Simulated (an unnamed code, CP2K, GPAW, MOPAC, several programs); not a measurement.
What each method gives for In2AsN (ordering on zincblende)

An ordered 4-atom cell of In2AsN on the zincblende lattice (R3m), relaxed with r2SCAN in the unnamed code, was computed with several methods. The symmetry is R3m (No. 160, trigonal); a = 3.886 Å, c = 19.727 Å in the conventional setting, 21.50 Å³ an atom. Around N lie 4 In at 2.16–2.31 Å; around As lie 4 In at 2.55–2.65 Å; around In lie 3 N at 2.31 Å and 1 As at 2.65 Å; around In lie 1 N at 2.16 Å and 3 As at 2.55 Å. Note: simulated data, non-magnetic, for a generated structure that need not be the stable one.

```
N As In
1.0
     1.94318    1.12189    6.57573
    -1.94318    1.12189    6.57573
     0.00000   -2.24379    6.57573
N As In
1 1 2
Direct
  0.99961 0.99961 0.99961
  0.50351 0.50351 0.50351
  0.63760 0.63760 0.63760
  0.10928 0.10928 0.10928
```

Gaps and times are for a single point on this cell; volume and bulk modulus come from each method's own relaxation or energy curve at fixed shape, which is too stiff where a cell has free coordinates or axes. Times are rough, from shared hosts (Arm Neoverse V1), and each method has its own mesh and cell size. A double dagger marks a value from a curve with shape and coordinates held. A star marks a curve whose lowest point is an end point. PM6 (MOPAC), PM7 (MOPAC) treat a cluster of cells at its zone centre, which samples few k points: where these miss a band edge, the gap comes out too large for that reason alone. Gaps from k meshes are read at a limited set of points (mesh, symmetry points, PBE's band edges), so each method's own least gap may be somewhat smaller. xTB and the PM methods were fitted mostly to molecules, and can miss a solid's gap by electronvolts. Minimal bases can be far off for gaps. d marks a direct gap, i an indirect one (no mark: not told apart), a dash a value that wasn't computed or didn't pass its checks.

```tsv
method	kind	gap (eV)	own volume (Å³/atom)	bulk modulus (GPa)	atoms computed	processor time
light PBE (260 eV and a coarse mesh)	light plane-wave	overlap 0.43	–	–	4	3.2 s
PM6 (MOPAC)	semi-empirical	4.33	–	–	108	–
PM7 (MOPAC)	semi-empirical	5.37	20.20‡	142‡	108	–
PBE/single zeta (GPAW)	small basis	overlap 0.43	–	–	4	–
PBE	semilocal	overlap 0.43	22.26	71‡	4	22 s
PBE/SZV (CP2K)	small basis	overlap 0.29	23.45*‡	67*‡	4	–
r2SCAN	semilocal	overlap 0.42	21.50	84‡	4	50 s
PBE/DZVP (CP2K)	small basis	overlap 0.44	22.60‡	71‡	4	–
```

Volumes against r2SCAN's: PBE +3.5 %.

Runs without a result: GFN1-xTB (tblite) (single point), GFN2-xTB (tblite) (single point).

With PBE and r2SCAN the bands overlap or touch, or nearly. Semilocal functionals can close a real gap, so this doesn't show a metal; small gaps of other methods may in turn close between the points read or with spin-orbit coupling, and the solid may be a semimetal.

Spin-orbit coupling is left out, which matters wherever the heavy atoms make up the band edges.
